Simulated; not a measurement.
# What DFT gives for LuClO

```yaml
crystal:
  lattice:
    - [3.66271, 0.00000, 0.00000]
    - [0.00000, 3.66271, 0.00000]
    - [0.00000, 0.00000, 8.12791]
  atoms:
    - { symbol: Lu, position: [0.75000, 0.75000, 0.36724] }
    - { symbol: Lu, position: [0.25000, 0.25000, 0.63276] }
    - { symbol: Cl, position: [0.25000, 0.25000, 0.17180] }
    - { symbol: Cl, position: [0.75000, 0.75000, 0.82820] }
    - { symbol: O, position: [0.75000, 0.25000, 0.50000] }
    - { symbol: O, position: [0.25000, 0.75000, 0.50000] }
```

Method: PBEsol, no spin polarisation; PAW, plane waves to 420 eV, 7×7×3 Γ-centred mesh, fermi-dirac occupations (width 0.0173 eV), atoms fixed.

Task: Is it stable against the elements?

Result: -3.04 eV an atom against the elements' usual phases (free molecules for gases, crystals otherwise, with no correction for O₂ or N₂), so it is bound against them; other compounds may still compete. Relaxing would lower it.

Task: Is there a gap, and of what kind?

Result: The gap is 4.83 eV, indirect (the least direct gap found is 4.84 eV). A semilocal functional usually gives too small a gap.

Task: What does the stress say?

Result: The pressure is 2.3 GPa (compression positive), so with the atoms held at these fractions the cell would first expand; the forces are large, so a full relaxation may end otherwise. The principal stresses 1.0, 2.9, 2.9 GPa differ, so its shape would change too.

Task: What is the character of the valence top and the conduction bottom?

Result: Within 0.7 eV of the edges, the states project mainly on Cl p (47 %) and O p (37 %) below the gap and on Lu d (57 %) and Lu s (25 %) above it.

Origin: a known structure type with other elements, at an estimated volume, so it need not be a known compound. Caveats: atoms or cell far from equilibrium.

Run time: the run behind this (6 atoms in its input) took 47 s of wall time on one thread (processor not recorded). The program was a development build.
